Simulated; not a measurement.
The calculation used DFT PBE, scalar-relativistic, plane waves, PAW. All cells share a 420 eV cutoff and Γ-centred k meshes spaced at most about 0.3 Å⁻¹ (about 0.25 or finer for metals, 2π included). Collinear spin in cells that started with moments and kept them past the coarse steps, no spin elsewhere.

All energies are static (0 K, no zero-point motion). All come from trial cells, and lower structures may exist.

Question: Order these relaxed structures of Ti3N2O by energy, lowest first, with the energy over the lowest of them.
A.

```cif
data_structure
_symmetry_space_group_name_H-M 'R32:H'
_symmetry_Int_Tables_number 155
_cell_length_a 4.9968
_cell_length_b 4.9968
_cell_length_c 8.1873
_cell_angle_alpha 90.000
_cell_angle_beta 90.000
_cell_angle_gamma 120.000
_cell_volume 177.03
loop_
_atom_site_label
_atom_site_type_symbol
_atom_site_symmetry_multiplicity
_atom_site_Wyckoff_symbol
_atom_site_fract_x
_atom_site_fract_y
_atom_site_fract_z
_atom_site_occupancy
Ti1 Ti 9 d 0.32852 0.32852 0.00000 1
N1 N 6 c 0.33333 0.66667 0.83505 1
O1 O 3 b 0.33333 0.66667 0.16667 1
```

B.

```cif
data_structure
_symmetry_space_group_name_H-M 'P-3m1'
_symmetry_Int_Tables_number 164
_cell_length_a 3.0043
_cell_length_b 3.0043
_cell_length_c 7.4552
_cell_angle_alpha 90.000
_cell_angle_beta 90.000
_cell_angle_gamma 120.000
_cell_volume 58.27
loop_
_atom_site_label
_atom_site_type_symbol
_atom_site_symmetry_multiplicity
_atom_site_Wyckoff_symbol
_atom_site_fract_x
_atom_site_fract_y
_atom_site_fract_z
_atom_site_occupancy
Ti1 Ti 2 d 0.33333 0.66667 0.68070 1
Ti2 Ti 1 a 0.00000 0.00000 0.00000 1
N1 N 2 d 0.33333 0.66667 0.16678 1
O1 O 1 b 0.00000 0.00000 0.50000 1
```

Answer: B (0 meV/atom), A (177 meV/atom). Forms: B N and O ordered on rock salt sites, P-3m1, no spin; A N and O ordered on tungsten carbide sites, R32, moments up to 0.3 μB. Counting N or O atoms around Ti (for each partner element, those within 1.25 times its shortest distance or 1.15 times the sum of covalent radii, where it is the nearest in units of that sum or under 1.3): B has Ti 6; A has Ti 6.

Another magnetic order may lie lower. Cells relaxed within their symmetry can be saddle points. Some candidate types were left out of the draw beforehand, so a known form may be missing.

Time and hardware: of two of the runs behind this (PBE cell relaxation; inputs of 6 atoms), the shorter needed 2.9 min of wall time and the longer 11 min, on one thread of Intel Xeon at 2.5 GHz (Skylake/Cascade Lake). Launch command: `dft run input.yaml --threads 1 --pin off --max-ram 2560MiB --backend cpu --events-out ev --progress --plain --runs-dir out`. The hosts were shared, and the program was a development build.
